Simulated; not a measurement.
Method: DFT PBE, scalar-relativistic, plane waves, PAW. Settings: cutoff 420 eV, Γ-centred meshes spaced at most about 0.3 Å⁻¹, and about 0.25 Å⁻¹ or finer for metals (2π included), Gaussian smearing. No spin polarisation.

All energies are static (0 K, no zero-point motion).

Task: Which of these relaxed structures of Lu₂SiF₃ is the lowest in energy?
1.

```
Lu Si F
1.0
    -2.63694    2.63694    4.56633
     2.63694   -2.63694    4.56633
     2.63694    2.63694   -4.56633
Lu Si F
2 1 3
Direct
  0.50000 0.00000 0.50000
  0.00000 0.50000 0.50000
  0.00000 0.00000 0.00000
  0.21194 0.21194 0.00000
  0.78806 0.78806 0.00000
  0.50000 0.50000 0.00000
```

2.

```
Lu Si F
1.0
     5.41773    0.00000    0.00000
    -2.70886    4.69189    0.00000
     0.00000    0.00000    3.57959
Lu Si F
2 1 3
Direct
  0.33333 0.66667 0.50000
  0.66667 0.33333 0.50000
  0.00000 0.00000 0.50000
  0.50000 0.50000 0.00000
  0.50000 0.00000 0.00000
  0.00000 0.50000 0.00000
```

3.

```
Lu Si F
1.0
     7.22614    0.00000    0.00000
    -3.61307    6.25802    0.00000
     0.00000    0.00000    3.31706
Lu Si F
2 1 3
Direct
  0.33333 0.66667 0.50000
  0.66667 0.33333 0.50000
  0.00000 0.00000 0.00000
  0.50000 0.00000 0.50000
  0.00000 0.50000 0.50000
  0.50000 0.50000 0.50000
```

4.

```
Lu Si F
1.0
    -2.34717    2.34717    5.02078
     2.34717   -2.34717    5.02078
     2.34717    2.34717   -5.02078
Lu Si F
2 1 3
Direct
  0.79305 0.79305 0.00000
  0.20695 0.20695 0.00000
  0.50000 0.50000 0.00000
  0.75000 0.25000 0.50000
  0.25000 0.75000 0.50000
  0.00000 0.00000 0.00000
```

Result: 2. The next of these, cell 4, lies 265 meV/atom higher. Forms: cell 2 P6/mmm; cell 4 I4/mmm; cell 3 P6/mmm; cell 1 I4/mmm. All come from invented guesses.

In P6/mmm at 15.2 Å³/atom, I4/mmm at 18.4 Å³/atom, P6/mmm at 25.0 Å³/atom, I4/mmm at 21.2 Å³/atom an odd number of electrons in the primitive cell allows no gap without spin; a larger cell or a magnetic state could open one. Cells relaxed within their symmetry can be saddle points. Some structure types and database cells were kept out of the candidates from the start, so a known form may be missing.
